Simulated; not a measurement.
# Calculated with an electronic-structure code: CaCdO$_{4}$, relaxation

The input file (plane waves):

```yaml
crystal:
  lattice:
    - [5.2949659, 0.0028663, -0.00193127]
    - [0.00333984, 6.16764552, 0.00674088]
    - [-0.14349979, 0.00575568, 5.32842751]
  atoms:
    - { symbol: Ca, position: [0.990417, 0.166795, 0.248072] }
    - { symbol: Ca, position: [0.007733, 0.815105, 0.745633] }
    - { symbol: Cd, position: [0.49633, 0.306395, 0.760059] }
    - { symbol: Cd, position: [0.496089, 0.697966, 0.241136] }
    - { symbol: O, position: [0.235649, 0.385586, 0.3754] }
    - { symbol: O, position: [0.754954, 0.374523, 0.122059] }
    - { symbol: O, position: [0.760261, 0.625095, 0.618668] }
    - { symbol: O, position: [0.247626, 0.631458, 0.881962] }
    - { symbol: O, position: [0.191744, 0.092619, 0.936922] }
    - { symbol: O, position: [0.78867, 0.091917, 0.535219] }
    - { symbol: O, position: [0.807542, 0.903597, 0.053376] }
    - { symbol: O, position: [0.19046, 0.910396, 0.460043] }
kpoints:
  mp_grid: { grid: [4, 3, 4], shift: [0.5, 0.0, 0.0] }
magnetization:
  spin_polarized: false
scf:
  occupations: { method: gaussian, width: 0.0454 }
  lower_state_search: "off"
hamiltonian:
  pseudopotentials: { kind: paw }
  xc: r2scan
basis:
  ecutwfc: 500
  fft_grid_basis: typed
relax:
  max_steps: 80
  f_tol: 0.03
output:
  forces: true
  stress: true
  eigenvalues: true
  populations: true
  elf: true
  write_potential: true
  volumetric_format: npy
  dos:
    e_range: [-12, 8]
    de: 0.05
    projected: { site_lists: { Ca: [Ca], Cd: [Cd], O: [O] } }
  bader: false
checkpoint:
  read: saved_state
```

The command:

```bash
dft run input.yaml --threads 2 --pin off --max-ram 2560MiB --backend cpu --events-out ev --progress --plain --runs-dir out
```

Origin of the cell: a known structure type with other elements, at an estimated volume, so it need not be a known compound.

The saved state is a converged single point of the same cell.

Steps:

| step | ΔF (meV/atom) | max force component (eV/Å) | SCF iterations | step was |
| --- | --- | --- | --- | --- |
| 1 | 0.0 | 5.162 | 8 | accepted |
| 2 | -389.5 | 2.907 | 8 | accepted |
| 3 | -603.0 | 0.966 | 10 | accepted |
| 4 | -666.4 | 0.340 | 10 | accepted |
| 5 | -685.6 | 0.386 | 8 | accepted |
| 6 | -700.8 | 0.387 | 8 | accepted |
| 7 | -718.2 | 0.595 | 7 | accepted |
| 8 | -754.9 | 1.469 | 8 | accepted |
| 9 | -862.6 | 2.951 | 10 | accepted |
| 10 | -998.2 | 2.718 | 13 | accepted |
| 11 | -1073.4 | 2.548 | 11 | accepted |
| 12 | -1100.9 | 1.747 | 18 | accepted |
| 13 | -1111.5 | 0.688 | 12 | accepted |
| 14 | -1116.4 | 0.288 | 8 | accepted |
| 15 | -1123.4 | 0.289 | 9 | accepted |
| 16 | -1126.3 | 0.391 | 9 | accepted |
| 17 | -1137.0 | 0.315 | 9 | accepted |
| 18 | -1151.3 | 0.307 | 9 | accepted |
| 19 | -1168.7 | 0.521 | 10 | accepted |
| 20 | -1189.0 | 0.696 | 11 | accepted |
| 21 | -1205.8 | 0.502 | 9 | accepted |
| 22 | -1213.7 | 0.174 | 8 | accepted |
| 23 | -1215.1 | 0.397 | 11 | accepted |
| 24 | -1221.4 | 0.300 | 8 | accepted |
| 25 | -1224.2 | 0.440 | 10 | accepted |
| 26 | -1227.2 | 0.381 | 8 | accepted |
| 27 | -1229.6 | 0.163 | 7 | accepted |
| 28 | -1229.4 | 0.200 | 11 | rejected |
| 29 | -1230.6 | 0.066 | 13 | accepted |
| 30 | -1230.7 | 0.033 | 12 | accepted |
| 31 | -1230.7 | 0.058 | 10 | accepted |
| 32 | -1230.8 | 0.013 | 8 | accepted |

Step 1, with forces in eV/Å:

```xyz
12
Lattice="5.295 0.003 -0.002 0.003 6.168 0.007 -0.143 0.006 5.328" Properties=species:S:1:pos:R:3:forces:R:3 pbc="T T T" step=1
Ca    5.209    1.033    1.321    2.171   -2.338   -0.442
Ca   -0.063    5.032    3.979   -2.067    4.111    0.948
Cd    2.520    1.896    4.051    0.021    0.647   -0.264
Cd    2.595    4.308    1.289    0.090   -0.669    0.192
O     1.195    2.381    2.002    3.143    2.646    1.626
O     3.981    2.313    0.651   -4.116    3.495   -2.137
O     3.939    3.861    3.299   -4.548   -3.616   -2.366
O     1.187    3.900    4.703    5.162   -4.158    2.871
O     0.881    0.577    4.993    2.009    0.379   -1.559
O     4.099    0.572    2.851   -2.742   -0.407    3.060
O     4.271    5.576    0.289   -2.261   -0.588    1.324
O     0.946    5.618    2.457    3.139    0.497   -3.251
```

Step 4, with forces in eV/Å:

```xyz
12
Lattice="5.295 0.003 -0.002 0.003 6.168 0.007 -0.143 0.006 5.328" Properties=species:S:1:pos:R:3:forces:R:3 pbc="T T T" step=4
Ca    5.260    1.169    1.330    0.029   -0.046   -0.009
Ca   -0.121    4.983    3.982   -0.063    0.122    0.028
Cd    2.522    2.074    3.975    0.021    0.233    0.042
Cd    2.607    4.101    1.341   -0.013   -0.182   -0.047
O     1.438    2.624    2.306   -0.338    0.122   -0.071
O     3.692    2.514    0.366    0.298    0.067    0.144
O     3.665    3.583    3.027    0.340   -0.202   -0.002
O     1.454    3.669    4.944   -0.288   -0.110   -0.069
O     1.106    0.714    4.658   -0.305    0.092   -0.199
O     3.847    0.642    3.190    0.071   -0.054    0.130
O     4.013    5.463    0.626    0.253   -0.103    0.235
O     1.277    5.530    2.142   -0.005    0.059   -0.181
```

Step 8, with forces in eV/Å:

```xyz
12
Lattice="5.295 0.003 -0.002 0.003 6.168 0.007 -0.143 0.006 5.328" Properties=species:S:1:pos:R:3:forces:R:3 pbc="T T T" step=8
Ca    5.220    1.236    1.422   -0.031    0.056    0.104
Ca   -0.088    4.928    3.890    0.055   -0.116   -0.124
Cd    2.424    2.118    3.972   -0.025    0.332    0.050
Cd    2.699    4.053    1.346    0.079   -0.267   -0.037
O     1.285    2.808    2.370   -0.085   -0.256    0.158
O     3.628    2.434    0.387   -0.085   -0.200   -0.026
O     3.850    3.374    2.931    0.101    0.308   -0.212
O     1.487    3.734    4.943    0.045    0.244    0.067
O     0.510    1.020    4.259   -1.469   -0.409   -0.343
O     3.867    0.665    3.402    1.427    0.014    0.482
O     4.555    5.165    1.018    0.829    0.270    0.205
O     1.324    5.531    1.945   -0.841    0.023   -0.323
```

Step 11, with forces in eV/Å:

```xyz
12
Lattice="5.295 0.003 -0.002 0.003 6.168 0.007 -0.143 0.006 5.328" Properties=species:S:1:pos:R:3:forces:R:3 pbc="T T T" step=11
Ca    5.213    1.336    1.431   -0.059    1.034   -0.010
Ca   -0.069    4.806    3.864    0.114   -0.908   -0.144
Cd    2.453    2.185    3.983    0.129    0.293    0.071
Cd    2.683    4.015    1.337   -0.230   -0.273    0.046
O     1.258    2.745    2.441   -0.207   -0.204    0.210
O     3.627    2.370    0.366    0.297   -0.487   -0.117
O     3.871    3.409    2.879    0.270    0.144   -0.138
O     1.484    3.789    4.960   -0.273    0.368    0.006
O     0.083    0.950    4.154    2.238    0.445    1.495
O     4.247    0.721    3.563   -2.549   -0.480   -1.371
O     4.968    5.253    1.139    0.788    0.143    0.045
O     0.941    5.487    1.769   -0.524   -0.074   -0.096
```

Step 14, with forces in eV/Å:

```xyz
12
Lattice="5.295 0.003 -0.002 0.003 6.168 0.007 -0.143 0.006 5.328" Properties=species:S:1:pos:R:3:forces:R:3 pbc="T T T" step=14
Ca    5.124    1.545    1.608    0.082   -0.080    0.116
Ca    0.030    4.659    3.685   -0.083   -0.006   -0.151
Cd    2.439    2.208    3.980    0.161    0.024    0.129
Cd    2.675    3.965    1.345    0.073   -0.023   -0.107
O     1.188    2.897    2.559    0.008    0.017   -0.027
O     3.593    2.295    0.360   -0.018   -0.065   -0.124
O     3.951    3.295    2.764   -0.102   -0.009    0.077
O     1.476    3.821    4.993   -0.105    0.025    0.084
O    -0.128    0.732    4.229   -0.094    0.071   -0.061
O     4.003    0.491    3.563    0.047   -0.020   -0.110
O     5.274    5.460    1.050    0.288    0.046    0.239
O     1.137    5.698    1.749   -0.263    0.020   -0.069
```

Step 18, with forces in eV/Å:

```xyz
12
Lattice="5.295 0.003 -0.002 0.003 6.168 0.007 -0.143 0.006 5.328" Properties=species:S:1:pos:R:3:forces:R:3 pbc="T T T" step=18
Ca    5.205    1.663    1.556    0.104    0.097   -0.172
Ca    0.036    4.601    3.729   -0.059   -0.178    0.214
Cd    2.427    2.253    3.964   -0.063    0.196    0.104
Cd    2.671    3.944    1.287   -0.105   -0.082   -0.127
O     1.213    3.013    2.589   -0.026    0.138    0.013
O     3.795    2.449    0.168    0.063    0.219   -0.071
O     3.914    3.282    2.764   -0.007   -0.106    0.063
O     1.067    3.390    5.270    0.085   -0.260    0.016
O    -0.153    0.775    3.887   -0.077   -0.147   -0.201
O     4.002    0.382    3.277    0.307   -0.104    0.076
O     5.354    5.467    1.412   -0.033    0.129    0.115
O     1.229    5.848    1.984   -0.191    0.095   -0.032
```

Step 21, with forces in eV/Å:

```xyz
12
Lattice="5.295 0.003 -0.002 0.003 6.168 0.007 -0.143 0.006 5.328" Properties=species:S:1:pos:R:3:forces:R:3 pbc="T T T" step=21
Ca    5.233    1.756    1.445   -0.109   -0.087    0.016
Ca   -0.122    4.398    3.960   -0.045    0.088    0.068
Cd    2.488    2.345    3.966    0.121   -0.065    0.052
Cd    2.590    3.961    1.294   -0.084    0.008    0.027
O     1.156    3.098    2.648    0.012    0.052   -0.068
O     4.025    2.934    0.003   -0.024    0.502    0.046
O     3.919    3.167    2.679   -0.050   -0.192   -0.098
O     1.045    3.066    5.321    0.185   -0.187    0.037
O     0.014    0.616    3.776    0.063   -0.109    0.026
O     4.148    0.283    3.233   -0.177   -0.042    0.112
O     5.193    5.548    1.514   -0.013    0.040   -0.035
O     1.071    5.893    2.046    0.122   -0.008   -0.181
```

Step 24, with forces in eV/Å:

```xyz
12
Lattice="5.295 0.003 -0.002 0.003 6.168 0.007 -0.143 0.006 5.328" Properties=species:S:1:pos:R:3:forces:R:3 pbc="T T T" step=24
Ca    5.130    1.809    1.530    0.070   -0.047    0.015
Ca   -0.134    4.370    4.204   -0.041    0.006    0.119
Cd    2.496    2.359    4.118   -0.023    0.174    0.005
Cd    2.483    4.046    1.474    0.029    0.055   -0.001
O     1.095    3.144    2.805    0.022    0.029    0.030
O     3.947    3.191    0.177   -0.150   -0.210    0.017
O     3.878    3.147    2.821   -0.039   -0.027    0.056
O     1.058    2.897    5.471    0.001   -0.046   -0.093
O     0.297    0.402    3.520   -0.147    0.015   -0.166
O     4.334    0.150    3.149    0.300    0.016   -0.033
O     5.107    5.618    1.143    0.226    0.120   -0.042
O     1.067    5.935    1.474   -0.245   -0.085    0.096
```

Step 29, with forces in eV/Å:

```xyz
12
Lattice="5.295 0.003 -0.002 0.003 6.168 0.007 -0.143 0.006 5.328" Properties=species:S:1:pos:R:3:forces:R:3 pbc="T T T" step=29
Ca    5.121    1.798    1.615    0.004    0.014   -0.010
Ca   -0.246    4.319    4.302   -0.007   -0.007   -0.014
Cd    2.376    2.546    4.168    0.003    0.046    0.026
Cd    2.463    4.152    1.514   -0.002    0.036   -0.005
O     1.034    3.223    2.843    0.017   -0.020    0.046
O     3.844    3.056    0.255   -0.012   -0.030   -0.056
O     3.780    3.102    2.877   -0.023   -0.021    0.066
O     0.996    2.903    5.536    0.036   -0.006   -0.052
O     0.490    0.237    3.387   -0.048    0.003   -0.001
O     4.514    0.047    3.054    0.056   -0.025    0.015
O     5.219    5.688    0.985    0.000   -0.013   -0.022
O     1.169    5.995    1.351   -0.024    0.024    0.007
```

Step 32, with forces in eV/Å:

```xyz
12
Lattice="5.295 0.003 -0.002 0.003 6.168 0.007 -0.143 0.006 5.328" Properties=species:S:1:pos:R:3:forces:R:3 pbc="T T T" step=32
Ca    5.132    1.800    1.617   -0.001   -0.005    0.001
Ca   -0.248    4.317    4.298    0.006   -0.001    0.004
Cd    2.379    2.561    4.187   -0.013   -0.005    0.001
Cd    2.481    4.165    1.534   -0.006   -0.008   -0.006
O     1.045    3.221    2.853    0.010   -0.005    0.000
O     3.851    3.058    0.264   -0.007    0.007    0.003
O     3.784    3.076    2.891   -0.002    0.004   -0.008
O     1.003    2.925    5.547    0.007    0.009    0.004
O     0.427    0.238    3.381   -0.002    0.000    0.009
O     4.473    0.005    2.994    0.000    0.001   -0.007
O     5.247    5.693    0.961    0.005    0.008    0.002
O     1.185    6.008    1.357    0.002   -0.005   -0.003
```

* Free energy lowered by: 1230.8 meV/atom
* Final pressure: 9.38 GPa
* Relaxation steps listed: 32

Caveats: no spin, though holes on the anions or broken bonds may carry moments; the SCF threshold is looser than advised for a stress; the given cell is far from equilibrium, with atoms too close or a volume far off; the k mesh is coarse if the cell is a metal.

It ran for 46 min on 2 threads of Arm Neoverse N1, with other jobs on the host, peak memory 0.95 GiB, from a saved density.
